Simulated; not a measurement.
**Rb on Al(111): change of the work function**

How does Rb on the hcp site change the work function of Al(111) as the layer fills?

Calculated with an electronic-structure code; plane-wave DFT, PBE-D3(BJ), built-in PAW.

## 1. Starting point

The cell holds 4 atoms: 4 Al. Cell: a = 2.864 Å, b = 2.864 Å, c = 25.015 Å, α = 90.0°, β = 90.0°, γ = 60.0°. Vacuum lies along c.

## 2. The clean slab

The bare slab comes first, as the zero from which every change is counted. The two lowest layers are held at bulk places and the upper ones relax. The dipole correction removes the false field that a one-sided slab makes across the periodic vacuum, so each face gets a flat vacuum level of its own.

Contents of input.yaml:

```yaml
crystal:
  lattice:
    - [2.8637824638, 0.0, 0.0]
    - [1.4318912319, 2.4801083646, 0.0]
    - [0.0, 0.0, 25.0148057707]
  atoms:
    - { symbol: Al, position: [0.0, 0.0, 0.3597869231] }
    - { symbol: Al, position: [0.3333333333, 0.3333333333, 0.4532623077] }
    - { symbol: Al, position: [0.6666666667, 0.6666666667, 0.5467376923] }
    - { symbol: Al, position: [0.0, 0.0, 0.6402130769] }
kpoints:
  mp_grid: { grid: [12, 12, 1] }
hamiltonian:
  xc: pbe
  dispersion: d3bj
scf:
  occupations: { method: fermi_dirac, width: 0.1 }
  convergence: { dr2_threshold: 1.0e-08 }
efield:
  axis: 3
  dipole_correction: true
  ramp_position: 0.97
  ramp_width: 0.06
relax:
  f_tol: 0.02
  max_steps: 60
  constraints: [{ sites: [0, 1] }]
output:
  write_potential: true
  write_density: true
  volumetric_format: npy
```

Command:

```bash
$ dft run input.yaml --threads 4 --pin off --max-ram 6144MiB --backend cpu --events-out ev --progress --plain --runs-dir out
```

Numbers of over 12 decimals in the logs are rounded to 6 here.

The program printed:

```text
Engine: dft, x86_64-unknown-linux-gnu
Pseudopotentials: kind: paw
Pseudopotential: Al, paw, valence charge 3, recommended cutoff 420 eV (normal), Al.paw
Functional definition: PBE
  parameter kappa = 0.804
  parameter beta = 0.066725
  exchange = pbe_x(kappa = kappa, mu = beta*pi^2/3)
  correlation = pbe_c(beta = beta)
Crystal: 4 atoms, lattice volume = 177.667 Å³
Basis set: ecut = 420 eV, 3467 PW (Γ), exchange–correlation on 40×40×360 points (8 copies of the dense FFT grid, shifted against one another)
Bands: 10, of which v1, the nominal top of the filled ones, is band 6 counted from 1 (5 counted from 0)
Symmetry: 6 space group operations
k-points: 19 of 144 (time reversal used)
Non-local potential: Al, projectors of the file, l = 0: 2, l = 1: 2, l = 2: 1
PAW form: soft (Blöchl's): semilocal exchange-correlation on the pseudo side does not see the compensation charge
PAW one-centre angular grid: Al, 110 points (default); XC on 64 Gauss nodes
Initial density: superposition of atomic densities (neutral atoms: chi_scale 0, normalization atom), corrected by the library's trained network
Initial wavefunctions: pseudopotential atomic-orbital guess
Functional: x = pbe(κ = 0.804, μ = 0.219515), c = pbe(β = 0.066725)
SCF iter   1: F=—  HF=-2150.290107 eV  |F-HF|=—  |Δ(HF+E_count)|=         —  Δρ=1.37e-3  dr2=4.13e-2  ethr=1.77e-3  p=0.000 e·Å  D=3.75e-14 V/Å  ΔV_dip=-0.00 eV  dr2_dipole=1.23e-6  V_vac-E_F(+/−)=3.96/3.96 eV  ⟨swp⟩=8.2  Hψ=1709  notcnv=0
efield: sawtooth ramp at fractional position 0.9700 (set: `efield.ramp_position`, or a place that a band, a saddle search or an elastic batch's reference lends), width 0.0600; the density the first Hamiltonian is built on has a dipole p = 0.000 e·Å; the dipole correction subtracts the counter field D = 3.75e-14 V/Å, which shifts the + side's vacuum level by -0.00 eV against the − side's; the planar-averaged density in the ramp window peaks in size at 6.8e-6 e/Å³
preconditioner: auto → LDOS  [metal: Δε(μ)=0.035 eV  Ē_g=6.481 eV  σ=0.100 eV  W_gap=0.09  n_scr=12 (ndim 8)  ℏωp=9.7 eV  f_vac=0.517  D(μ)=1.93/eV (n_scr^D=10)  β→1.0]
SCF iter   2: F=—  HF=-2150.287704 eV  |F-HF|=—  |Δ(HF+E_count)|=   2.40e-3  Δρ=4.15e-4  dr2=5.50e-4  ethr=3.44e-4  p=-0.000 e·Å  D=-2.16e-5 V/Å  ΔV_dip=0.00 eV  dr2_dipole=9.76e-7  V_vac-E_F(+/−)=4.05/4.05 eV  ⟨swp⟩=1.4  Hψ=364  notcnv=0
SCF iter   3: F=—  HF=-2150.287822 eV  |F-HF|=—  |Δ(HF+E_count)|=   1.18e-4  Δρ=1.46e-4  dr2=1.74e-4  ethr=4.59e-6  p=-0.000 e·Å  D=-1.14e-5 V/Å  ΔV_dip=0.00 eV  dr2_dipole=2.69e-9  V_vac-E_F(+/−)=4.05/4.05 eV  ⟨swp⟩=2.3  Hψ=349  notcnv=0
SCF iter   4: F=—  HF=-2150.287817 eV  |F-HF|=—  |Δ(HF+E_count)|=   4.76e-6  Δρ=2.72e-5  dr2=6.01e-6  ethr=1.45e-6  p=-0.000 e·Å  D=-4.98e-6 V/Å  ΔV_dip=0.00 eV  dr2_dipole=2.17e-9  V_vac-E_F(+/−)=4.05/4.05 eV  ⟨swp⟩=2.6  Hψ=311  notcnv=0
SCF iter   5: F=—  HF=-2150.287764 eV  |F-HF|=—  |Δ(HF+E_count)|=   5.31e-5  Δρ=8.22e-6  dr2=2.22e-7  ethr=5.01e-8  p=-0.000 e·Å  D=-2.03e-6 V/Å  ΔV_dip=0.00 eV  dr2_dipole=6.68e-11  V_vac-E_F(+/−)=4.05/4.05 eV  ⟨swp⟩=2.3  Hψ=315  notcnv=0
SCF iter   6: F=—  HF=-2150.287764 eV  |F-HF|=—  |Δ(HF+E_count)|=   3.20e-7  Δρ=1.90e-6  dr2=2.67e-8  ethr=1.85e-9  p=-0.000 e·Å  D=-6.74e-7 V/Å  ΔV_dip=0.00 eV  dr2_dipole=2.03e-14  V_vac-E_F(+/−)=4.05/4.05 eV  ⟨swp⟩=2.4  Hψ=314  notcnv=0
SCF iter   7: F=-2150.287764 eV  HF=-2150.287764 eV  |F-HF|=4.12e-9  |Δ(HF+E_count)|=   1.70e-8  Δρ=3.92e-7  dr2=9.38e-10  ethr=8.33e-11  p=-0.000 e·Å  D=-6.17e-8 V/Å  ΔV_dip=0.00 eV  dr2_dipole=1.14e-14  V_vac-E_F(+/−)=4.05/4.05 eV  ⟨swp⟩=9.1  Hψ=1233  notcnv=0
SCF 1 converged in 7 iterations: F = -2150.287764 eV  dr2 = 9.38e-10
  greatest PAW one-centre occupation: 0.462 electrons in one spin orbital (limit 2), on the Al atom at site 0 (counted from 0), in its partial waves of l = 0
relax step   1: F+E_penalty+E_count = -2150.28776445 eV  Δ(F+E_penalty+E_count) = +0.000e0 eV  max|allowed force component| = 1.705e-1 eV/Å  Δτ_max = 0.0000 Å  (7 SCF iters, accepted)
Initial density: handed on by an earlier stage of this run
Initial wavefunctions: those handed on with the density
iter 1 solved again at ethr=1.35e-3 eV; its pass at ethr=3.10e-3 eV (dr2=1.61e-1 eV) is discarded
SCF iter   1: F=—  HF=-2150.316787 eV  |F-HF|=—  |Δ(HF+E_count)|=         —  Δρ=3.00e-3  dr2=1.64e-1  ethr=1.35e-3  p=-0.000 e·Å  D=-6.46e-8 V/Å  ΔV_dip=0.00 eV  dr2_dipole=1.26e-2  V_vac-E_F(+/−)=4.07/4.07 eV  ⟨swp⟩=1.2  Hψ=1417  notcnv=0
efield: sawtooth ramp at fractional position 0.9700 (set: `efield.ramp_position`, or a place that a band, a saddle search or an elastic batch's reference lends), width 0.0600; the density the first Hamiltonian is built on has a dipole p = -0.000 e·Å; the dipole correction subtracts the counter field D = -6.46e-8 V/Å, which shifts the + side's vacuum level by +0.00 eV against the − side's; the planar-averaged density in the ramp window peaks in size at 1.5e-7 e/Å³
preconditioner: auto → LDOS  [metal: Δε(μ)=0.093 eV  Ē_g=6.556 eV  σ=0.100 eV  W_gap=0.22  n_scr=12 (ndim 8)  ℏωp=9.7 eV  f_vac=0.528  D(μ)=1.82/eV (n_scr^D=10)  β→1.0]
SCF iter   2: F=—  HF=-2150.302310 eV  |F-HF|=—  |Δ(HF+E_count)|=   1.45e-2  Δρ=8.61e-4  dr2=5.31e-3  ethr=1.35e-3  p=0.000 e·Å  D=1.53e-4 V/Å  ΔV_dip=-0.00 eV  dr2_dipole=1.15e-3  V_vac-E_F(+/−)=4.00/4.00 eV  ⟨swp⟩=2.0  Hψ=248  notcnv=0
SCF iter   3: F=—  HF=-2150.302143 eV  |F-HF|=—  |Δ(HF+E_count)|=   1.68e-4  Δρ=3.27e-4  dr2=9.28e-4  ethr=4.43e-5  p=-0.000 e·Å  D=-3.76e-4 V/Å  ΔV_dip=0.01 eV  dr2_dipole=9.48e-6  V_vac-E_F(+/−)=3.99/3.98 eV  ⟨swp⟩=2.5  Hψ=341  notcnv=0
SCF iter   4: F=—  HF=-2150.302074 eV  |F-HF|=—  |Δ(HF+E_count)|=   6.86e-5  Δρ=5.75e-5  dr2=1.79e-5  ethr=7.73e-6  p=-0.000 e·Å  D=-2.75e-4 V/Å  ΔV_dip=0.01 eV  dr2_dipole=1.64e-7  V_vac-E_F(+/−)=3.99/3.98 eV  ⟨swp⟩=2.3  Hψ=285  notcnv=0
SCF iter   5: F=—  HF=-2150.302022 eV  |F-HF|=—  |Δ(HF+E_count)|=   5.17e-5  Δρ=2.05e-5  dr2=1.04e-6  ethr=1.49e-7  p=-0.000 e·Å  D=-3.55e-4 V/Å  ΔV_dip=0.01 eV  dr2_dipole=7.52e-8  V_vac-E_F(+/−)=3.99/3.98 eV  ⟨swp⟩=2.5  Hψ=329  notcnv=0
SCF iter   6: F=—  HF=-2150.302025 eV  |F-HF|=—  |Δ(HF+E_count)|=   2.30e-6  Δρ=4.70e-6  dr2=2.04e-7  ethr=8.70e-9  p=-0.000 e·Å  D=-4.18e-4 V/Å  ΔV_dip=0.01 eV  dr2_dipole=1.83e-8  V_vac-E_F(+/−)=3.99/3.98 eV  ⟨swp⟩=2.7  Hψ=317  notcnv=0
SCF iter   7: F=-2150.302025 eV  HF=-2150.302025 eV  |F-HF|=5.20e-9  |Δ(HF+E_count)|=   6.63e-8  Δρ=9.61e-7  dr2=7.76e-9  ethr=8.33e-11  p=-0.000 e·Å  D=-4.28e-4 V/Å  ΔV_dip=0.01 eV  dr2_dipole=3.83e-11  V_vac-E_F(+/−)=3.99/3.98 eV  ⟨swp⟩=8.4  Hψ=1413  notcnv=0
SCF 2 converged in 7 iterations: F = -2150.302025 eV  dr2 = 7.76e-9
  greatest PAW one-centre occupation: 0.463 electrons in one spin orbital (limit 2), on the Al atom at site 0 (counted from 0), in its partial waves of l = 0
relax step   2: F+E_penalty+E_count = -2150.30202486 eV  Δ(F+E_penalty+E_count) = -1.426e-2 eV  max|allowed force component| = 9.704e-2 eV/Å  Δτ_max = 0.1563 Å  (7 SCF iters, accepted)
SCF iter   1: F=—  HF=-2150.303377 eV  |F-HF|=—  |Δ(HF+E_count)|=         —  Δρ=4.83e-4  dr2=5.18e-3  ethr=2.31e-4  p=-0.000 e·Å  D=-4.28e-4 V/Å  ΔV_dip=0.01 eV  dr2_dipole=7.45e-4  V_vac-E_F(+/−)=3.98/3.97 eV  ⟨swp⟩=2.3  Hψ=676  notcnv=0
efield: sawtooth ramp at fractional position 0.9700 (set: `efield.ramp_position`, or a place that a band, a saddle search or an elastic batch's reference lends), width 0.0600; the density the first Hamiltonian is built on has a dipole p = -0.000 e·Å; the dipole correction subtracts the counter field D = -4.28e-4 V/Å, which shifts the + side's vacuum level by +0.01 eV against the − side's; the planar-averaged density in the ramp window peaks in size at 2.0e-7 e/Å³
preconditioner: auto → LDOS  [metal: Δε(μ)=0.029 eV  Ē_g=6.523 eV  σ=0.100 eV  W_gap=0.07  n_scr=12 (ndim 8)  ℏωp=9.7 eV  f_vac=0.522  D(μ)=1.87/eV (n_scr^D=10)  β→1.0]
SCF iter   2: F=—  HF=-2150.302969 eV  |F-HF|=—  |Δ(HF+E_count)|=   4.08e-4  Δρ=2.04e-4  dr2=2.30e-4  ethr=4.32e-5  p=-0.000 e·Å  D=-4.22e-4 V/Å  ΔV_dip=0.01 eV  dr2_dipole=2.11e-5  V_vac-E_F(+/−)=3.99/3.98 eV  ⟨swp⟩=1.4  Hψ=356  notcnv=0
SCF iter   3: F=—  HF=-2150.302928 eV  |F-HF|=—  |Δ(HF+E_count)|=   4.06e-5  Δρ=7.96e-5  dr2=5.87e-5  ethr=1.91e-6  p=-0.001 e·Å  D=-5.26e-4 V/Å  ΔV_dip=0.01 eV  dr2_dipole=3.33e-6  V_vac-E_F(+/−)=3.99/3.98 eV  ⟨swp⟩=3.1  Hψ=412  notcnv=0
SCF iter   4: F=—  HF=-2150.302884 eV  |F-HF|=—  |Δ(HF+E_count)|=   4.38e-5  Δρ=2.63e-5  dr2=7.50e-6  ethr=4.89e-7  p=-0.001 e·Å  D=-5.30e-4 V/Å  ΔV_dip=0.01 eV  dr2_dipole=3.18e-7  V_vac-E_F(+/−)=3.99/3.98 eV  ⟨swp⟩=1.6  Hψ=242  notcnv=0
SCF iter   5: F=—  HF=-2150.302884 eV  |F-HF|=—  |Δ(HF+E_count)|=   2.46e-7  Δρ=3.85e-6  dr2=1.54e-7  ethr=6.25e-8  p=-0.001 e·Å  D=-5.29e-4 V/Å  ΔV_dip=0.01 eV  dr2_dipole=7.20e-9  V_vac-E_F(+/−)=3.99/3.98 eV  ⟨swp⟩=2.4  Hψ=268  notcnv=0
SCF iter   6: F=-2150.302884 eV  HF=-2150.302884 eV  |F-HF|=2.07e-9  |Δ(HF+E_count)|=   9.51e-8  Δρ=6.22e-7  dr2=4.22e-9  ethr=8.33e-11  p=-0.001 e·Å  D=-5.30e-4 V/Å  ΔV_dip=0.01 eV  dr2_dipole=1.75e-10  V_vac-E_F(+/−)=4.00/3.98 eV  ⟨swp⟩=8.3  Hψ=1455  notcnv=0
SCF 3 converged in 6 iterations: F = -2150.302884 eV  dr2 = 4.22e-9
relax step   3: F+E_penalty+E_count = -2150.30288432 eV  Δ(F+E_penalty+E_count) = -8.595e-4 eV  max|allowed force component| = 1.163e-2 eV/Å  Δτ_max = 0.0222 Å  (6 SCF iters, accepted)
NSCF: frozen V_eff on 19 k-points
the band table was solved once a step of the walk had ended and its energy, with any forces and stress, was formed, with the checks that follow a solve (2099 applications of the Hamiltonian). They found nothing against the state; the energy, forces and stress were not computed again (output.eigenvalues in the input reference)
SCF converged after 6 iterations
Free energy (F): -2150.302884 eV
Harris-Foulkes:  -2150.302884 eV  (|F-HF|=2.07e-9)
Internal energy: -2150.241829 eV  (E = F + TS)
E sigma→0 (E₀):  -2150.272357 eV
Entropy (-TS):   -0.061055 eV (-15.264 meV/atom)
Fermi energy:    0.495071 eV
Dipole field:    D = -0.000549 V/Å  (p = -0.000539 e·Å, saw-weighted, corrected)
Work function:   Φ+ = 3.9955 eV   Φ− = 3.9817 eV
Levels:          The Fermi level and band energies are counted from a zero that moves with the ramp; work functions are not
--- Per-component energies (eV) ---
  E_band       = -44.650012
  E_kinetic    = 88.145380
  E_local      = -3058.788289  (includes V_loc(G=0)·N_el)
  E_nonlocal   = 41.807442
  E_hartree    = 1506.051152
  E_xc         = -157.070431
  E_vxc        = -113.297407  (∫ρ·V_xc dr)
  E_paw        = -1869.303413  (= ΣΔE_a)
  E_vpaw       = -14.621380  (= ΣTr[D̂ρ^β])
  E_aug_tail   = -0.000009  (compensation charges beyond the density's cutoff)
  E_efield     = 0.000000  (sawtooth field / dipole correction)
  E_vefield    = -0.000399  (∫n·V_field dr)
  E_ewald      = 1299.941945
  E_disp       = -1.025607  (pairwise vdW)
  E_smearing   = -0.061055  (= −TS)
  E_closure    = -0.000000  (closes the sum)
  Σ components = -2150.302884   (vs F -2150.302884, Δ=0.00e0)
--- Forces (eV/Å), atoms counted from 1 ---
  atom   1  Al     0.00000000     0.00000000     0.11597970
  atom   2  Al    -0.00000000     0.00000000    -0.11385814
  atom   3  Al    -0.00000000    -0.00000000    -0.01162577
  atom   4  Al     0.00000000    -0.00000000     0.00950302
  max |Σ_I F_I| component: 1.19e-6 eV/Å
--- Band table (eV; the first three rows and the last of 19) ---
  k-point 0: bands = ["-10.4046", "-9.2489", "-7.6327", "-5.2794", "-2.8493", "0.1471", "2.6733", "4.0422", "4.4416", "5.4641"]
  k-point 1: bands = ["-10.2380", "-9.0832", "-7.4683", "-5.1154", "-2.6932", "0.3024", "2.8284", "4.2055", "4.6076", "5.6247"]
  k-point 2: bands = ["-9.7396", "-8.5875", "-6.9766", "-4.6253", "-2.2254", "0.7608", "3.2699", "4.6660", "5.0810", "5.5828"]
  k-point 18: bands = ["-2.6889", "-2.6174", "-2.6127", "-1.6453", "-1.6077", "-1.4947", "-0.1821", "-0.1794", "0.8245", "2.4123"]
--- Relaxed structure (3 steps of the walk, 3 accepted, 0 SCFs on fresh bases) ---
  F+E_penalty+E_count = -2150.30288432 eV   max|allowed force component| = 1.163e-2 eV/Å
  atoms:
    - { symbol: Al, position: [0.0, 0.0, 0.3597869231] }
    - { symbol: Al, position: [0.333333, 0.333333, 0.453262] }
    - { symbol: Al, position: [0.666667, 0.666667, 0.542788] }
    - { symbol: Al, position: [0, 0, 0.634480] }
```

Elapsed: 1.9 s, on 4 threads of Intel Xeon 6975P-C (Granite Rapids), shared host; peak memory 0.46 GiB; 6.3 s of CPU time.

The steps of the relaxation:

```tsv
step	energy less that of the first step (eV)	largest force component (eV/Å)
1	0.0000	0.1705
2	-0.0143	0.0970
3	-0.0151	0.0116
```

The run keeps the 6 symmetry operations that it works with, so distortions that break them were not tested.

The atoms that moved most (Å):

```tsv
atom	dx	dy	dz	length
Al4	0.000	0.000	-0.143	0.143
Al3	0.000	0.000	-0.099	0.099
```

Final coordinates:

```cif
data_structure
_symmetry_space_group_name_H-M 'P 1'
_symmetry_Int_Tables_number 1
_cell_length_a 2.8638
_cell_length_b 2.8638
_cell_length_c 25.0148
_cell_angle_alpha 90.000
_cell_angle_beta 90.000
_cell_angle_gamma 60.000
_cell_volume 177.67
loop_
_atom_site_label
_atom_site_type_symbol
_atom_site_fract_x
_atom_site_fract_y
_atom_site_fract_z
_atom_site_occupancy
Al1 Al 0.00000 0.00000 0.35979 1
Al2 Al 0.33333 0.33333 0.45326 1
Al3 Al 0.66667 0.66667 0.54279 1
Al4 Al 0.00000 0.00000 0.63448 1
```

This step gave:

- energy at zero smearing: -2150.2724 eV
- work function, upper face: 3.995 eV
- dipole along the normal: -5.39e-4 e·Å

Running mean over 2.338 Å of the planar mean; the ramp of the sawtooth is left out. Table of electron's electrostatic potential energy less the Fermi level by z:

```tsv
z (Å)	electron's electrostatic potential energy less the Fermi level (eV)
4	3.98
5	3.97
6	3.89
7	2.88
8	-1.39
9	-4.41
10	-4.59
11	-4.63
12	-4.96
13	-4.94
14	-4.74
15	-4.76
16	-4.31
17	-0.773
18	3.18
19	3.93
20	3.99
21	3.99
```

The relaxation took 3 steps and lowered the energy by 0.015 eV; the largest force on the free atoms ends at 0.012 eV/Å.

The work function of the upper face is 4.00 eV.

(Part 1 of 5 ends here.)

[Logs are printed without paths, hosts, clocks, repeated set-up lines and the standing remarks that a program may print on its own settings, such as how far it seeks lower states.]

[Hosts, paths, dates, database ids (printed as entryN), source tags and the programs' standing remarks are cut or masked in the printed files.]

[Maps of the electrostatic potential energy from the program leave out the sawtooth potential of an applied field or a dipole correction, so their vacuum need not be flat; planar profiles and work functions include it.]
